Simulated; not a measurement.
**What a trial cell of NdAs relaxes into**

Computed with an electronic-structure code, DFT PBE, scalar-relativistic, plane waves, PAW, and for the lanthanide a 4f-in-core norm-conserving potential. Cutoff 660 eV, Gaussian smearing, Γ-centred meshes. Cell and atoms relax first on a coarse mesh, the cell is then made exact in the group found at 0.06 to 0.08 Å, and last on a converged mesh; the steps can't lower the symmetry of their start. No spin polarisation.

A trial structure of NdAs was built thus: species swapped into a database cell of HfIr (P2_1/m, No. 11), with Nd on the Hf sites and As on the Ir sites. Lengths were set from tabulated atomic sizes, so they are only a guess.

```cif
data_structure
_symmetry_space_group_name_H-M 'P2_1/m'
_symmetry_Int_Tables_number 11
_cell_length_a 3.6636
_cell_length_b 5.1824
_cell_length_c 6.1290
_cell_angle_alpha 90.000
_cell_angle_beta 106.383
_cell_angle_gamma 90.000
_cell_volume 111.64
loop_
_atom_site_label
_atom_site_type_symbol
_atom_site_symmetry_multiplicity
_atom_site_Wyckoff_symbol
_atom_site_fract_x
_atom_site_fract_y
_atom_site_fract_z
_atom_site_occupancy
Nd1 Nd 2 e 0.86244 0.25000 0.21333 1
As1 As 2 e 0.58702 0.25000 0.68406 1
```

The zero of energy is the elements' standard structures at the same level; no fitted shifts are applied.

Question: Which structure results?

Answer: The symmetry goes from P2_1/m (No. 11) to Cmcm (No. 63). The volume per atom shrinks by 5.7 %, from 27.9 to 26.3 Å³. The shortest distance goes from 3.11 Å (Nd–As) to 2.96 Å (Nd–As). The end is written in a standard setting, so origin, axes and order of atoms can differ from the start's. Conventional cell: a = 4.035 Å, b = 11.602 Å, c = 4.498 Å. Nd is surrounded by 5 As at 2.96–3.02 Å and 2 As at 3.48 Å; As has 5 Nd at 2.96–3.02 Å and 2 Nd at 3.48 Å.

```
Nd As
1.0
     2.01770   -5.80093    0.00000
     2.01770    5.80093    0.00000
     0.00000    0.00000    4.49781
Nd As
2 2
Direct
  0.87282 0.12718 0.25000
  0.12718 0.87282 0.75000
  0.61737 0.38263 0.25000
  0.38263 0.61737 0.75000
```

Question: How does it come out in energy, and is it a metal?

Answer:

* Energy over the elements: −1.32 eV/atom
* Gap on the 10×10×8 mesh of the 4-atom cell: 0 eV (the bands overlap slightly)

The last run used Gaussian smearing of 0.10 eV. The zero gap may come from the functional, which often closes small gaps, or the cell may be a true semimetal. The reference form of As is held partly by dispersion forces, which this level lacks. Symmetry constrained the relaxation, so the result can be a saddle point. Another cell of the same search, in Fm-3m, lies 203 meV/atom lower, so this cell isn't the stable form at this level.

The lanthanide is trivalent by construction, without f bands, f moments or other valences. The reference runs of the other elements, and any phases without the lanthanide, used 420 eV, which shifts energies against them by under 10 meV/atom. The lanthanide's reference is the lowest of its hcp, dhcp and fcc cells.

Cost: 3 of the runs behind this (PBE cell relaxation; inputs of 2 to 4 atoms) took 36 s to 3.8 min of wall time each, on one thread of Arm Neoverse V2. Launch command: `dft run input.yaml --threads 1 --pin off --max-ram 2816MiB --backend cpu --events-out ev --progress --plain --runs-dir out`. The hosts were shared with other jobs. The program was a development build.
